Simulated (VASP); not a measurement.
# AlP in VASP: one cell, several levels of theory, part 2 of 2

VASP 6.6.1, plane waves, PAW.

### Step 3. Single point with r2SCAN

File INCAR:

```
ENCUT = 520.000000
SIGMA = 0.010000
EDIFF = 1.00e-07
ALGO = Normal
METAGGA = R2SCAN
PREC = Accurate
IBRION = -1
ISIF = 2
ISMEAR = 0
NBANDS = 11
NELM = 120
NSW = 0
LASPH = .TRUE.
LCHARG = .FALSE.
LWAVE = .FALSE.
LREAL = .FALSE.
```

File KPOINTS:

```
KPOINTS created by Atomic Simulation Environment
0
Gamma
8 8 8
0 0 0
```

File KPOINTS_OPT:

```
special points
6
Reciprocal
0.0000000000 0.0000000000 0.0000000000 1
-0.5000000000 -0.5000000000 0.0000000000 1
-0.3750000000 -0.3750000000 0.2500000000 1
-0.3750000000 0.0000000000 0.3750000000 1
0.0000000000 0.0000000000 0.5000000000 1
-0.5000000000 -0.2500000000 0.2500000000 1
```

File POSCAR:

```
Al P
 1.0000000000000000
     0.0242094445000000    2.7396351161000001    2.7396351161000001
     2.7396351161000001    0.0242094445000000    2.7396351161000001
     2.7396351161000001    2.7396351161000001    0.0242094445000000
 Al  P
   1   1
Cartesian
  0.0035792408960204  0.0035792408960204  0.0035792408960204
  1.3722906782789797  1.3722906782789797  1.3722906782789799
```

Launch:

```bash
mpirun -np 1 vasp_std
```

Standard output, without the iteration lines:

```text
POSCAR found type information on POSCAR AlP
 POSCAR found :  2 types and       2 ions
 -----------------------------------------------------------------------------
|                                                                             |
|                                                                             |
|     You enforced a specific xc type in the INCAR file but a different       |
|     I HOPE YOU KNOW WHAT YOU ARE DOING!                                     |
|                                                                             |
 -----------------------------------------------------------------------------

 LDA part: xc-table for (None), standard interpolation
 POSCAR, INCAR and KPOINTS ok, starting setup
 FFT: planning ... GRIDC
 FFT: planning ... GRID_SOFT
 FFT: planning ... GRID
 WAVECAR not read
 entering main loop
 Start KPOINTS_OPT (optional k-point list driver)
k-point batch [1-6\6]
```

OSZICAR:

```text
N       E                     dE             d eps       ncg     rms          rms(c)
DAV:   1     0.512140205275E+01    0.51214E+01   -0.31715E+03  1430   0.572E+02
DAV:   2    -0.177039673081E+02   -0.22825E+02   -0.21794E+02  1793   0.961E+01
DAV:   3    -0.186396292435E+02   -0.93566E+00   -0.93421E+00  1855   0.185E+01
DAV:   4    -0.186472055912E+02   -0.75763E-02   -0.75756E-02  1665   0.199E+00
DAV:   5    -0.186473598043E+02   -0.15421E-03   -0.15421E-03  1858   0.275E-01    0.579E+00
DAV:   6    -0.171921963412E+02    0.14552E+01   -0.71559E-01  1650   0.389E+00    0.389E+00
DAV:   7    -0.171994603719E+02   -0.72640E-02   -0.24449E-01  1646   0.233E+00    0.198E+00
DAV:   8    -0.172065322840E+02   -0.70719E-02   -0.16083E-02  1754   0.798E-01    0.230E-01
DAV:   9    -0.172063387044E+02    0.19358E-03   -0.81088E-04  1726   0.150E-01    0.178E-01
DAV:  10    -0.172063903370E+02   -0.51633E-04   -0.15296E-04  1625   0.101E-01    0.870E-02
DAV:  11    -0.172063983644E+02   -0.80273E-05   -0.10361E-05  1625   0.250E-02    0.247E-02
DAV:  12    -0.172063996615E+02   -0.12972E-05   -0.20052E-07  1819   0.292E-03    0.102E-02
DAV:  13    -0.172064008442E+02   -0.11827E-05   -0.10592E-07  1152   0.177E-03    0.180E-03
DAV:  14    -0.172064009986E+02   -0.15442E-06   -0.12004E-08   949   0.797E-04    0.438E-04
DAV:  15    -0.172064009509E+02    0.47731E-07   -0.12941E-09   895   0.246E-04
   1 F= -.17206401E+02 E0= -.17206401E+02  d E =-.266276E-45
       N       E                     dE             ncg
DAV:   1     0.109230622534E+04   -0.15281E+04      132
DAV:   2     0.966490476759E+03   -0.12582E+03      191
DAV:   3     0.962087832576E+03   -0.44026E+01      175
DAV:   4     0.962051008718E+03   -0.36824E-01      156
DAV:   5     0.962050183254E+03   -0.82546E-03      183
DAV:   6     0.962050162687E+03   -0.20567E-04      178
DAV:   7     0.962050162234E+03   -0.45260E-06      180
DAV:   8     0.962050162218E+03   -0.16820E-07      141
```

OUTCAR, selected sections:

```text
k-points           NKPTS =     65   k-points in BZ     NKDIM =     65   number of bands    NBANDS=     11

   NELECT =       8.0000    total number of electrons

   dimension x,y,z NGX =    30 NGY =   30 NGZ =   30
   dimension x,y,z NGXF=    60 NGYF=   60 NGZF=   60

  energy-cutoff  :      520.00
  volume of cell :       40.58
      direct lattice vectors                 reciprocal lattice vectors
     0.024209444  2.739635116  2.739635116    -0.184943183  0.183323203  0.183323203
     2.739635116  0.024209444  2.739635116     0.183323203 -0.184943183  0.183323203
     2.739635116  2.739635116  0.024209444     0.183323203  0.183323203 -0.184943183

 k-points in reciprocal lattice and weights: KPOINTS created by Atomic Simulation Env
   0.00000000  0.00000000  0.00000000       0.002
   0.12500000  0.00000000 -0.00000000       0.012
   0.25000000  0.00000000 -0.00000000       0.012
   0.37500000 -0.00000000 -0.00000000       0.012
   0.50000000  0.00000000 -0.00000000       0.006
   0.12500000  0.12500000 -0.00000000       0.012
   0.25000000  0.12500000 -0.00000000       0.023
   0.37500000  0.12500000 -0.00000000       0.023
[... 57 more k-points ...]

 E-fermi :   4.5702

 k-point     1 :       0.0000    0.0000    0.0000
  band No.  band energies     occupation
      1      -7.5725      2.00000
      2       4.3537      2.00000
      3       4.4732      2.00000
      4       4.4732      2.00000
      5       8.4360      0.00000
      6       9.3264      0.00000
      7       9.4715      0.00000
      8       9.4715      0.00000
      9      13.7478      0.00000
     10      13.7478      0.00000
     11      15.6565      0.00000

 k-point     2 :       0.1250    0.0000   -0.0000
  band No.  band energies     occupation
      1      -7.3906      2.00000
      2       3.2465      2.00000
      3       4.2169      2.00000
      4       4.3144      2.00000
      5       8.6953      0.00000
      6       9.6318      0.00000
      7       9.7697      0.00000
      8      10.1425      0.00000
      9      13.2374      0.00000
     10      13.2778      0.00000
     11      16.2597      0.00000

 k-point     3 :       0.2500    0.0000   -0.0000
  band No.  band energies     occupation
      1      -6.8789      2.00000
      2       1.2281      2.00000
      3       3.9158      2.00000
      4       3.9971      2.00000
      5       8.2607      0.00000
      6       9.9560      0.00000
      7      10.0627      0.00000
      8      12.0841      0.00000
      9      13.2088      0.00000
     10      13.3337      0.00000
     11      15.5932      0.00000

 k-point     4 :       0.3750   -0.0000   -0.0000
  band No.  band energies     occupation
      1      -6.1922      2.00000
      2      -0.4928      2.00000
      3       3.6748      2.00000
      4       3.7415      2.00000
      5       7.8702      0.00000
      6       9.7487      0.00000
      7       9.8319      0.00000
      8      13.2904      0.00000
      9      14.6689      0.00000
     10      14.8690      0.00000
     11      15.9685      0.00000

 k-point     5 :       0.5000    0.0000   -0.0000
  band No.  band energies     occupation
      1      -5.8039      2.00000
      2      -1.2401      2.00000
      3       3.5873      2.00000
      4       3.6484      2.00000
      5       7.7301      0.00000
      6       9.5930      0.00000
      7       9.6750      0.00000
      8      13.3671      0.00000
      9      16.5265      0.00000
     10      16.7372      0.00000
     11      17.2145      0.00000

 k-point     6 :       0.1250    0.1250   -0.0000
  band No.  band energies     occupation
      1      -7.3314      2.00000
      2       3.3477      2.00000
      3       3.9064      2.00000
      4       3.9931      2.00000
      5       8.7917      0.00000
      6       9.4978      0.00000
      7      10.2139      0.00000
      8      10.2871      0.00000
      9      12.3603      0.00000
     10      14.0611      0.00000
     11      16.7573      0.00000

 k-point     7 :       0.2500    0.1250   -0.0000
  band No.  band energies     occupation
      1      -6.9287      2.00000
      2       1.8132      2.00000
      3       3.5133      2.00000
      4       3.6717      2.00000
      5       8.5667      0.00000
      6       9.8479      0.00000
      7      10.6941      0.00000
      8      10.8312      0.00000
      9      12.9253      0.00000
     10      14.2531      0.00000
     11      16.9145      0.00000

 k-point     8 :       0.3750    0.1250   -0.0000
  band No.  band energies     occupation
      1      -6.2841      2.00000
      2       0.0800      2.00000
      3       3.1929      2.00000
      4       3.3071      2.00000
      5       8.3517      0.00000
      6       9.8245      0.00000
      7      10.7058      0.00000
      8      11.5172      0.00000
      9      14.6989      0.00000
     10      15.4644      0.00000
     11      16.5438      0.00000

 k-point     9 :       0.5000    0.1250   -0.0000
  band No.  band energies     occupation
      1      -5.7352      2.00000
      2      -1.0152      2.00000
      3       2.8151      2.00000
      4       3.3218      2.00000
      5       8.2658      0.00000
      6       9.5784      0.00000
      7      10.3075      0.00000
      8      13.2662      0.00000
      9      15.1775      0.00000
     10      16.5818      0.00000
     11      17.7176      0.00000

 k-point    10 :      -0.3750    0.1250    0.0000
  band No.  band energies     occupation
      1      -5.8677      2.00000
      2      -0.7695      2.00000
      3       2.6654      2.00000
      4       3.5624      2.00000
      5       8.4554      0.00000
      6       9.6637      0.00000
      7      10.1350      0.00000
      8      13.3152      0.00000
      9      14.2634      0.00000
     10      15.9047      0.00000
     11      17.6076      0.00000

 k-point    11 :      -0.2500    0.1250   -0.0000
  band No.  band energies     occupation
      1      -6.5101      2.00000
      2       0.6118      2.00000
      3       2.8249      2.00000
      4       3.9347      2.00000
      5       8.8472      0.00000
      6       9.9940      0.00000
      7      10.1599      0.00000
      8      11.8054      0.00000
      9      12.5021      0.00000
     10      15.6997      0.00000
     11      16.7172      0.00000

 k-point    12 :      -0.1250    0.1250    0.0000
  band No.  band energies     occupation
      1      -7.0956      2.00000
      2       2.2572      2.00000
      3       3.4159      2.00000
      4       4.2485      2.00000
      5       9.1782      0.00000
      6       9.5975      0.00000
      7       9.8547      0.00000
      8      11.0829      0.00000
      9      12.2901      0.00000
     10      13.9670      0.00000
     11      17.2088      0.00000

 k-point    13 :       0.2500    0.2500   -0.0000
  band No.  band energies     occupation
      1      -6.6472      2.00000
      2       1.5207      2.00000
      3       3.0485      2.00000
      4       3.1513      2.00000
      5       7.6873      0.00000
      6       8.9719      0.00000
      7      12.0393      0.00000
      8      12.1066      0.00000
      9      13.1918      0.00000
     10      14.9954      0.00000
     11      19.1857      0.00000

 k-point    14 :       0.3750    0.2500   -0.0000
  band No.  band energies     occupation
      1      -6.1034      2.00000
      2       0.3976      2.00000
      3       2.5164      2.00000
      4       2.7731      2.00000
      5       7.5376      0.00000
      6       8.8987      0.00000
      7      12.1206      0.00000
      8      12.4929      0.00000
      9      15.3510      0.00000
     10      16.1132      0.00000
     11      18.4717      0.00000

 k-point    15 :       0.5000    0.2500   -0.0000
  band No.  band energies     occupation
      1      -5.5351      2.00000
      2      -0.5694      2.00000
      3       1.7098      2.00000
      4       2.7780      2.00000
      5       7.5575      0.00000
      6      10.2887      0.00000
      7      11.9408      0.00000
      8      12.1049      0.00000
      9      16.0748      0.00000
     10      16.7398      0.00000
     11      18.5581      0.00000

 k-point    16 :      -0.3750    0.2500    0.0000
  band No.  band energies     occupation
      1      -5.4392      2.00000
      2      -0.6836      2.00000
      3       1.2586      2.00000
      4       3.0586      2.00000
      5       7.9108      0.00000
      6      11.1154      0.00000
      7      11.6415      0.00000
      8      12.7763      0.00000
      9      14.1634      0.00000
     10      14.7186      0.00000
     11      18.8549      0.00000

[... the tables of k-points 17 to 65 left out ...]

  Total        0.2247448      0.2247448      0.2247448     -0.1533816     -0.1533816     -0.1533816
  in kB        8.8733379      8.8733379      8.8733379     -6.0557879     -6.0557879     -6.0557879
  external PRESSURE =       8.8733379 kB  Pullay stress =       0.0000000 kB

 POSITION                                       TOTAL-FORCE (eV/Angst)
 -----------------------------------------------------------------------------------
      0.00358      0.00358      0.00358        -0.001004     -0.001004     -0.001004
      1.37229      1.37229      1.37229         0.001004      0.001004      0.001004
 -----------------------------------------------------------------------------------
    total drift:                                0.000307      0.000307      0.000307

  FREE ENERGIE OF THE ION-ELECTRON SYSTEM (eV)
  ---------------------------------------------------
  free  energy   TOTEN  =       -17.2064009509 eV

  energy  without entropy=      -17.2064009509  energy(sigma->0) =      -17.20640095
```

Hardware: 1 MPI rank of Intel Xeon Platinum 8488C, shared host.

The levels at the points of KPOINTS_OPT are read from vasprun.xml.

Near the gap, in eV above the top of the last filled band v; c is the band after it:

| point | v−1 | v | c | c+1 |
| --- | --- | --- | --- | --- |
| Γ | 0.00 | 0.00 | 3.96 | 4.85 |
| X | -2.28 | -2.17 | 1.86 | 2.81 |
| U | -3.58 | -1.79 | 2.82 | 5.45 |
| K | -3.55 | -1.89 | 2.70 | 5.63 |
| L | -0.89 | -0.82 | 3.26 | 5.12 |
| W | -3.32 | -2.93 | 4.66 | 6.47 |

r2SCAN gives an indirect gap of 1.86 eV, from Γ to X; the least direct gap is 3.96 eV. Pressure: 0.89 GPa; the forces vanish within 0.01 eV/Å.

### Step 4. Results

What follows sums up all 2 parts.

| level | gap (eV) | pressure (GPa) | unnamed code: gap (eV) | unnamed code: pressure (GPa) |
| --- | --- | --- | --- | --- |
| PBE | 1.53 | 2.43 | 1.53 | 2.54 |
| r2SCAN | 1.86 | 0.89 | 1.86 | 1.21 |

In words: The gap spans 1.53 eV (PBE) to 1.86 eV (r2SCAN). The pressure is highest with PBE (2.4 GPa) and lowest with r2SCAN (0.9 GPa), which orders the cells that they would relax to. The two programs agree on the gap within 0.01 eV, far less than the spread between functionals. Each program uses its own PAW datasets and cutoff.

Wall time of the runs with 2 atoms in the input: PBE single point, 41 s; r2SCAN single point, 2.2 min. They ran on one MPI rank of Intel Xeon Platinum 8488C. Each time covers all that its run computed. The machines were shared, so the times are rough.
